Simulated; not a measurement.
**CaCd₂P₂: rattling a relaxed structure**

The cell was found from a proposed guess, not taken from experiment.

Level of theory: DFT PBE, scalar-relativistic, plane waves, PAW. Settings: cutoff 420 eV, Γ-centred mesh 6×6×4 on the computed 5-atom cell, Gaussian smearing of 0.02 eV; no spin polarisation.

The cell below (5 atoms, space group P-3m1 (No. 164)) is relaxed within its symmetry.

```yaml
crystal:
  lattice:
    - [4.31277, 0.00000, 0.00000]
    - [-2.15639, 3.73497, 0.00000]
    - [0.00000, 0.00000, 7.05950]
  atoms:
    - { symbol: Ca, position: [0.00000, 0.00000, 0.00000] }
    - { symbol: Cd, position: [0.33333, 0.66667, 0.63881] }
    - { symbol: Cd, position: [0.66667, 0.33333, 0.36119] }
    - { symbol: P, position: [0.66667, 0.33333, 0.76086] }
    - { symbol: P, position: [0.33333, 0.66667, 0.23914] }
```

For the test a repeat of it with 10 atoms (edges 4.31, 7.06, 7.47 Å) was strained at random (σ = 1.5 % a component), the atoms were moved at random (σ = 0.10 Å), and all was relaxed again on a coarse 4×2×2 mesh (in the run’s order of axes) with 0.10 eV smearing, with no symmetry imposed.

Question: Does it come back?

Answer: It returns, within 1 meV/atom of the unmoved cell on that mesh and with the same symmetry when read at 0.1 Å (C2/m at 0.01 Å, so small strains and shifts remain). No instability shows in this cell; modes of other wave vectors, which need another repeat, aren't tested.

Wall time of the runs, where recorded: PBE single point (10 atoms), 5.7 s; PBE cell relaxation (2 runs, 5 to 10 atoms), 12 to 42 s each. They ran on one thread of Intel Xeon 6975P-C (Granite Rapids). Launch command: `dft run input.yaml --threads 1 --pin off --max-ram 2560MiB --backend cpu --events-out ev --progress --plain --runs-dir out`. Each time covers all that its run computed. The hosts were shared, and the program was a development build.
